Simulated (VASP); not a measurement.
## PtSe2: relaxation of cell and atoms with PBE+D3(BJ)

The system is PtSe2, a slab with vacuum.

```
Pt Se
1.0
     3.31752    0.00000    0.00000
    -1.65876    2.87306    0.00000
     0.00000    0.00000   21.11456
Pt Se
1 2
Direct
  0.00000 0.00000 0.50000
  0.33333 0.66667 0.57375
  0.33333 0.66667 0.42625
```

The cell was built by a generator and needn't be a form met in nature.

```
Program                : VASP 6.6.1
Task                   : relaxation of cell and atoms
Functional             : PBE
Dispersion             : D3(BJ)
Potentials or basis    : VASP PAW PBE potentials, release 64 (Pt, Se)
Cutoff                 : 600 eV
k mesh                 : 12 × 12 × 1
Occupations            : gaussian, width 0.03 eV
Spin                   : no spin polarisation
Further INCAR settings : ALGO = Normal; EDIFF = 1e-06; IBRION = 2; EDIFFG = -0.01; NSW = 90; ISIF = 3
```

* Relaxed volume: 78.31 Å³/atom
* Relaxed cell: a = 3.584 Å, b = 3.584 Å, c = 21.115 Å, α = 90.00°, β = 90.00°, γ = 120.00°
* Space group after relaxing (to 0.05 Å): P-6m2 (No. 187)
* Energy gained by relaxing: 132.1 meV/atom
* Ionic steps: 10
* Band gap on the k mesh: none (metal or under the smearing width)
* Dispersion energy per atom: -0.309 eV

Step by step:
```csv
step,energy change (eV),largest force (eV/Å),pressure (GPa),volume (Å³)
1,0.0000,1.5280,4.57,201.25
2,-0.0779,1.5641,-2.87,243.68
3,-0.3406,0.4269,-0.22,222.06
4,-0.3406,0.3967,-0.15,221.63
5,-0.3568,0.3713,-0.16,224.06
6,-0.3891,0.2163,-0.21,231.41
7,-0.3666,0.1849,-0.20,246.48
8,-0.3951,0.1057,-0.21,235.95
9,-0.3908,0.2282,0.47,232.77
10,-0.3962,0.0018,0.00,234.93
```

Final structure:
```
Pt Se
1.0
     3.58436    0.00000    0.00000
    -1.79218    3.10414    0.00000
     0.00000    0.00000   21.11456
Pt Se
1 2
Cartesian
  0.0000 0.0000 10.5573
  0.0000 2.0694 12.0485
  0.0000 2.0694 9.0661
```

Levels at points of the mesh, in eV from the Fermi level:
| k point | band 7 | band 8 | band 9 | band 10 | band 11 | band 12 | band 13 | band 14 | band 15 |
| --- | --- | --- | --- | --- | --- | --- | --- | --- | --- |
| (0.00, 0.00, 0.00) | -4.28 | -2.60 | -1.66 | 0.68 | 0.68 | 0.91 | 0.91 | 2.81 | 4.32 |
| (0.50, 0.00, 0.00) | -3.34 | -2.90 | -2.74 | -1.97 | -1.48 | 1.08 | 1.43 | 3.06 | 5.85 |

It took 8 min on 1 thread of Intel(R) Xeon(R) Platinum 8488C (Sapphire Rapids), with other jobs on the host, peak memory 0.45 GiB.

Caveat: the volume moved by over 15 % at a fixed basis, so the end points are rough. The run has no spin-orbit coupling, so splittings on Pt are missing.
